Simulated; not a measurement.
MgO in the zincblende structure at its r2SCAN geometry, run in a PAW code at 4 levels of theory. No spin polarisation and no zero-point or thermal motion; the cell was built from a prototype and may be hypothetical.

The LDA input:
```yaml
crystal:
  lattice:
    - [0.0, 2.2820056617, 2.2820056617]
    - [2.2820056617, 0.0, 2.2820056617]
    - [2.2820056617, 2.2820056617, 0.0]
  atoms:
    - { symbol: Mg, position: [0.0, 0.0, 0.0] }
    - { symbol: O, position: [0.25, 0.25, 0.25] }
kpoints:
  mp_grid: { grid: [10, 10, 10] }
  band_path:
    path:
      - [0.0, 0.0, 0.0]
      - [-0.5, -0.5, 0.0]
      - [-0.375, -0.375, 0.25]
      - [-0.375, 0.0, 0.375]
      - [0.0, 0.0, 0.5]
      - [-0.5, -0.25, 0.25]
    npoints: 1
hamiltonian:
  xc: lda
scf:
  occupations: { method: fixed }
  n_extra_bands: 4
output:
  forces: true
  stress: true
  eigenvalues: true
```

Main results, then, where recorded, the levels near the gap in eV from the Fermi energy (columns number the bands from 0), one row a point of the path (Γ, X, U, K, L, W):
```
Crystal: 2 atoms, lattice volume = 23.767 Å³
Symmetry: 24 space group operations
Space group: F-43m (ITA 216)
```
```
Basis set: ecut = 420 eV, 459 PW (Γ)
k-points: 47 of 1000 (time reversal used)
SCF 1 converged in 6 iterations: F = -2459.705824 eV  dr2 = 1.78e-9
Free energy (F): -2459.705824 eV
Fermi energy:    4.289372 eV
--- Stress (GPa, compression-positive) ---
       -3.693939       0.000000       0.000000
        0.000000      -3.693939       0.000000
        0.000000       0.000000      -3.693939
  P = ⅓ Tr σ = -3.6939 GPa (-36.939 kbar)
```
```tsv
band_3	band_4	band_5	band_6	band_7	band_8	band_9	band_10
-38.130	-15.612	0.000	0.000	0.000	3.550	16.520	16.520
-38.145	-14.664	-2.563	-0.749	-0.749	6.101	11.345	13.821
-38.142	-14.678	-2.120	-1.661	-0.558	7.315	11.049	13.243
-38.142	-14.678	-2.120	-1.661	-0.558	7.315	11.049	13.243
-38.136	-14.880	-3.089	-0.186	-0.186	8.615	9.536	14.378
-38.145	-14.658	-1.803	-1.659	-1.064	7.548	11.383	13.623
```

With LDA the gap is 3.55 eV and direct, at Γ.

Task: Another run on the same cell gave
```
Basis set: ecut = 500 eV, 609 PW (Γ)
k-points: 47 of 1000 (time reversal used)
SCF 1 converged in 6 iterations: F = -2498.033444 eV  dr2 = 2.20e-9
Free energy (F): -2498.033444 eV
Fermi energy:    4.243628 eV
--- Stress (GPa, compression-positive) ---
        0.019106       0.000000       0.000000
        0.000000       0.019106       0.000000
        0.000000       0.000000       0.019106
  P = ⅓ Tr σ = 0.0191 GPa (0.191 kbar)
```
```tsv
band_3	band_4	band_5	band_6	band_7	band_8	band_9	band_10
-39.188	-16.837	0.000	0.000	0.000	4.336	17.970	17.970
-39.203	-15.966	-2.497	-0.737	-0.737	6.963	12.485	15.360
-39.200	-15.979	-2.067	-1.602	-0.548	8.193	12.172	14.652
-39.200	-15.979	-2.067	-1.602	-0.548	8.193	12.172	14.652
-39.194	-16.166	-3.000	-0.181	-0.181	9.645	10.547	15.565
-39.203	-15.961	-1.773	-1.594	-1.021	8.423	12.516	14.862
```
Which level of theory and mesh gave it?

Result: It is r2SCAN, on 10×10×10; the blocks that differ from the first input, but for the band path:
```yaml
hamiltonian:
  xc: r2scan
```
With r2SCAN the gap is 4.34 eV and direct, at Γ. The mean stress is close to zero (0.02 GPa).

HSE06. Against the first input these blocks differ (the band path and keys that only write files left aside):
```yaml
kpoints:
  mp_grid: { grid: [6, 6, 6] }
hamiltonian:
  xc: hse06
```

```
Basis set: ecut = 420 eV, 459 PW (Γ)
k-points: 16 of 216 (time reversal used)
SCF 1 stopped early in 2 iterations: F = -2493.929167 eV  dr2 = 1.25e-4
Exchange kernel: α = 0.2500, screened, ω = 0.2079 Å⁻¹, Wigner–Seitz truncation, v(0) = 1042.9051 eV·Å³, q-mesh 6×6×6
SCF 2 stopped early in 6 iterations: F = -2494.086151 eV  dr2 = 4.16e-7
hybrid outer 1: dexx = +3.932e-3 eV, tail = 3.36e-5 eV
SCF 3 converged in 3 iterations: F = -2494.086100 eV  dr2 = 2.52e-9
hybrid outer 2: dexx = +1.091e-7 eV, tail = 1.77e-8 eV, Δε = 2.09e-3 eV
Free energy (F): -2494.086100 eV
Fermi energy:    3.438096 eV
--- Stress (GPa, compression-positive) ---
       -0.017270       0.000000       0.000000
        0.000000      -0.017270       0.000000
        0.000000       0.000000      -0.017270
  P = ⅓ Tr σ = -0.0173 GPa (-0.173 kbar)
```
```tsv
band_3	band_4	band_5	band_6	band_7	band_8	band_9	band_10
-40.719	-17.372	0.000	0.000	0.000	5.268	18.876	18.876
-40.735	-16.432	-2.673	-0.802	-0.802	7.919	13.430	16.366
-40.732	-16.446	-2.213	-1.718	-0.599	9.185	13.163	15.721
-40.732	-16.446	-2.213	-1.718	-0.599	9.185	13.163	15.721
-40.725	-16.647	-3.200	-0.207	-0.207	10.626	11.626	16.570
-40.735	-16.426	-1.890	-1.727	-1.094	9.425	13.524	15.937
```

The HSE06 gap is direct at Γ: 5.27 eV. The mean stress, 0.0 GPa, is small, and the program warns that its thresholds are loose for a hybrid's stress.

Task: Another run on the same cell gave
```
Basis set: ecut = 420 eV, 459 PW (Γ)
k-points: 16 of 216 (time reversal used)
SCF 1 stopped early in 2 iterations: F = -2493.929040 eV  dr2 = 1.25e-4
SCF 2 stopped early in 6 iterations: F = -2494.333737 eV  dr2 = 7.35e-7
hybrid outer 1: dexx = +5.111e-3 eV, tail = 4.59e-5 eV
SCF 3 converged in 3 iterations: F = -2494.333735 eV  dr2 = 3.67e-9
hybrid outer 2: dexx = +2.596e-7 eV, tail = 2.50e-8 eV, Δε = 2.63e-3 eV
Free energy (F): -2494.333735 eV
Fermi energy:    3.038755 eV
--- Stress (GPa, compression-positive) ---
       -0.028900       0.000000       0.000000
        0.000000      -0.028900       0.000000
        0.000000       0.000000      -0.028900
  P = ⅓ Tr σ = -0.0289 GPa (-0.289 kbar)
```
```tsv
band_3	band_4	band_5	band_6	band_7	band_8	band_9	band_10
-40.739	-17.395	0.000	0.000	0.000	5.980	19.656	19.656
-40.755	-16.452	-2.699	-0.813	-0.813	8.650	14.181	17.152
-40.752	-16.466	-2.237	-1.740	-0.610	9.927	13.918	16.501
-40.752	-16.466	-2.237	-1.740	-0.610	9.927	13.918	16.501
-40.746	-16.668	-3.236	-0.215	-0.215	11.378	12.384	17.342
-40.755	-16.446	-1.915	-1.745	-1.113	10.169	14.279	16.711
```
Which level of theory and mesh gave it?

Result: It is PBE0, judged by the exchange loop and the size of the gap (a near hybrid could fit too), on 6×6×6; the blocks that differ from the first input, but for the band path:
```yaml
kpoints:
  mp_grid: { grid: [6, 6, 6] }
hamiltonian:
  xc: pbe0
```
With PBE0 the gap is 5.98 eV and direct, at Γ. The mean stress, 0.0 GPa, is small, and the program warns that its thresholds are loose for a hybrid's stress.

The hybrids run on coarser meshes, which limits their stresses and small splittings of levels.

Totals of different functionals can't be compared.

The meshes of the hybrids are coarse, so their gaps aren't converged to the digits shown.

Wall time of the runs with 2 atoms in the input: LDA single point, 1.4 s; PBE band structure, 1.7 s; r2SCAN single point, 2.4 s; r2SCAN relaxation, 6.2 s; PBE relaxation, 8.8 s; HSE06 single point, 22 s; PBE0 single point, 22 s. They ran on 2 threads (processor not recorded). Each time covers all that its run computed. The program was a development build.
